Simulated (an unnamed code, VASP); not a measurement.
One calculation of TiTe, two programs

Contents of INCAR:

```
PREC = Accurate
ENCUT = 520
EDIFF = 1E-7
ISMEAR = -1
SIGMA = 0.05
LREAL = False
LASPH = True
NELM = 80
ALGO = Normal
ISIF = 2
LWAVE = False
LCHARG = False
GGA = PE
NBANDS = 16
```

The input KPOINTS:

```
regular mesh
0
Gamma
  7 7 7
```

POSCAR

```
TiTe
1.0
    0.0000000000      3.3755291495      3.3755291495
    3.3755291495      0.0000000000      3.3755291495
    3.3755291495      3.3755291495      0.0000000000
Ti Te
1 1
Direct
    0.0000000000      0.0000000000      0.0000000000
    0.2500000000      0.2500000000      0.2500000000
```

Contents of input.yaml:

```yaml
crystal:
  lattice:
    - [0.0, 3.3755291495, 3.3755291495]
    - [3.3755291495, 0.0, 3.3755291495]
    - [3.3755291495, 3.3755291495, 0.0]
  atoms:
    - { symbol: Ti, position: [0.0, 0.0, 0.0] }
    - { symbol: Te, position: [0.25, 0.25, 0.25] }
hamiltonian:
  xc: pbe
  pseudopotentials: { kind: paw }
kpoints:
  mp_grid: { grid: [7, 7, 7] }
scf:
  occupations: { method: fermi_dirac, width: 0.05 }
output:
  forces: true
  stress: true
  eigenvalues: true
```

Change from the starting cell: volume scaled by 1.06.

Alike in both runs: task single point; functional PBE; k mesh 7 × 7 × 7; occupations fermi-dirac, width 0.05 eV; no spin polarisation.

|  | VASP | unnamed code |
| --- | --- | --- |
| version | VASP 6.6.1 | unnamed code |
| potentials or method | VASP PAW PBE potentials, release 64 (Ti_sv, Te) | unnamed-code PAW |
| plane-wave cutoff (eV) | 520 | 420 |
| valence electrons in the cell | 18 | 28 |

|  | VASP | unnamed code | unnamed code less VASP |
| --- | --- | --- | --- |
| gap on the k mesh at the Fermi level (eV) | none | none | - |
| pressure (GPa) | -7.3 | -7.3 | -0.02 |

A gap of «none» marks a metal or a gap that the smearing closes. The functional is the same, so the differences come from potentials, cutoffs and numerics. The two sets of potentials don't hold the same shells in valence.

Spin-orbit coupling is left out, which matters for the levels of Te.

How long it took:

|  | VASP | unnamed code |
| --- | --- | --- |
| wall time | not given | 1.8 s |
| run on | 1 core | 1 thread |
| processor | Intel Xeon Platinum 8259CL (Skylake/Cascade Lake) | Intel Xeon at 2.3 GHz |
| launch command | `mpirun -np 1 vasp_std > vasp.out` | `dft run input.yaml --threads 1 --pin off --max-ram 3584MiB --backend cpu --events-out ev --progress --plain --runs-dir out` |

Each run was timed once on a shared host, so it is rough. A run may also have computed things that aren't shown. The unnamed code was a development build.
